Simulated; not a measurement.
The computed numbers are results of r²SCAN, scalar-relativistic (no spin polarisation) in a plane-wave PAW code at 500 eV, 8×8×8 k-mesh, Gaussian smearing of 0.05 eV; PAW files: the program's generated set soft_2.

A compound X2TeN2 has these computed properties.

```yaml
Space_group: I4/mmm (No. 139)
Conventional_cell: a = 4.103 Å, b = 4.103 Å, c = 13.177 Å, α = 90.00°, β = 90.00°, γ = 90.00°
Volume: 22.18 Å³/atom
Band_gap: 2.03 eV
Smallest_direct_gap: 2.03 eV
Bader_charges: X 2.37; N -1.73; Te -1.28 e
f_electrons_orthogonalised_atomic_orbitals: X 0.70
Formation_energy_from_the_elements_0_K_uncorrected: -2.08 eV/atom
Bulk_modulus_Birch–Murnaghan: 81 GPa
Shear_modulus_Hill: 41 GPa
Young's_modulus: 107 GPa
Poisson's_ratio: 0.29
Elastically_stable: yes
```

Sites: X on 4e, N on 4d, Te on 2a.

**Question.** Which element is X?
A. Ra
B. Th
C. Pa
D. Ac

**Answer.** B. X is Th, so the compound is Th2TeN2.

The start was a prototype's sites filled with these elements; the Crystallography Open Database holds the compound in this structure.

Kohn–Sham gaps of semilocal functionals lie under measured ones, often by a third or more. These numbers lack spin–orbit coupling.

Wall-clock times with 5 atoms in the input, where recorded: r2SCAN single point, 38 s; r2SCAN fixed-volume relaxation (5 runs), 39 to 50 s each; r2SCAN elastic-constant run, 7.5 min. They ran on 8 threads (processor not recorded). The times give a sense of scale, and aren't a controlled comparison. The program was a development build.
